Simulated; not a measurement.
**⁵⁷Fe Mössbauer parameters in LiFePO₄**

Cell: a diffraction structure from the COD whose atoms were relaxed with PBE, the cell held.

```
CELL_PARAMETERS angstrom
10.32440 0.00000 0.00000
0.00000 6.00640 0.00000
0.00000 0.00000 4.69010
ATOMIC_POSITIONS crystal
Li 0.00000 0.00000 0.00000
Li 0.50000 0.00000 0.50000
Li 0.50000 0.50000 0.50000
Li 0.00000 0.50000 0.00000
Fe 0.28177 0.25000 0.97441
Fe 0.21823 0.75000 0.47441
Fe 0.78177 0.25000 0.52559
Fe 0.71823 0.75000 0.02559
P 0.09432 0.25000 0.41993
P 0.40568 0.75000 0.91993
P 0.59432 0.25000 0.08007
P 0.90568 0.75000 0.58007
O 0.09442 0.25000 0.74717
O 0.40558 0.75000 0.24717
O 0.59442 0.25000 0.75283
O 0.90558 0.75000 0.25283
O 0.45582 0.25000 0.21057
O 0.04418 0.75000 0.71057
O 0.95582 0.25000 0.28943
O 0.54418 0.75000 0.78943
O 0.16633 0.04427 0.28585
O 0.33367 0.95573 0.78585
O 0.66633 0.45573 0.21415
O 0.83367 0.54427 0.71415
O 0.83367 0.95573 0.71415
O 0.66633 0.04427 0.21415
O 0.33367 0.54427 0.78585
O 0.16633 0.45573 0.28585
```

Atom numbers follow the list; atoms alike are taken as one site, whose name carries the number of the first.

Method: Kohn–Sham DFT, PBE, plane waves and PAW, scalar-relativistic, collinear spin, 420 eV cutoff, Γ-centred 3×4×5 k-points, Fermi–Dirac smearing 0.02 eV. Start moments as typed (μB): 0 0 0 0 4 4 -4 -4 0 0 0 0 0 0 0 0 0 0 0 0 0 0 0 0 0 0 0 0 by atom.

Isomer shifts (against α-Fe) follow from the electron density at the nucleus, δ = α(ρ − ρ₀), with α = -0.366 mm s⁻¹ a₀³ and ρ₀ = 14904.00 a₀⁻³ from a line fitted to 10 measured compounds at this level of theory (rms miss 0.11 mm/s). ΔE_Q = ½eQV_zz(1 + η²/3)^½ with Q = 0.160 b for the 14.4 keV state. B_c is the Fermi-contact field along the atom's own moment; orbital and dipolar fields are not included.

Q: Where do the absorption lines lie when the magnetic splitting is averaged out (above the ordering temperature, with the gradients of this state)?

A: Fe (4 atoms a cell): δ = 1.31, |ΔE_Q| = 2.48 mm/s, a doublet at 0.07 and 2.55 mm/s.

Q: And the six lines of Fe from the contact field alone, leaving the quadrupole term aside?

A: With |B_c| = 29.4 T and nuclear moments 0.090604 and -0.15532 μN the lines lie at -3.43, -1.43, 0.56, 2.06, 4.06, 6.06 mm/s, in the ratio 3:2:1:1:2:3 for a powder.

Runs of this kind can end above the lowest electronic state. With these PAW files V_zz is typically within 2 to 3 % of all-electron values, but misses above 10 % occur on Fe. With a gap of 0.4 eV on this mesh, the gradients can still move by some per cent as the k-mesh gets denser. The magnetic order is the one that the run reached from its start moments, not necessarily the measured one; the program found signs of a lower order. Semilocal functionals underestimate the core's spin polarisation, so contact fields of ionic iron come out too small in magnitude.

Hardware: 4 threads of Intel Xeon Platinum 8259CL CPU @ 2.50GHz (Skylake/Cascade Lake) (x86_64; 16 cores open to the job, memory cap 8.0 GiB, no GPU), a shared host with a load of 0.6 a core. Wall time 2 min, CPU time 7.5 min, peak memory 1.8 GiB.
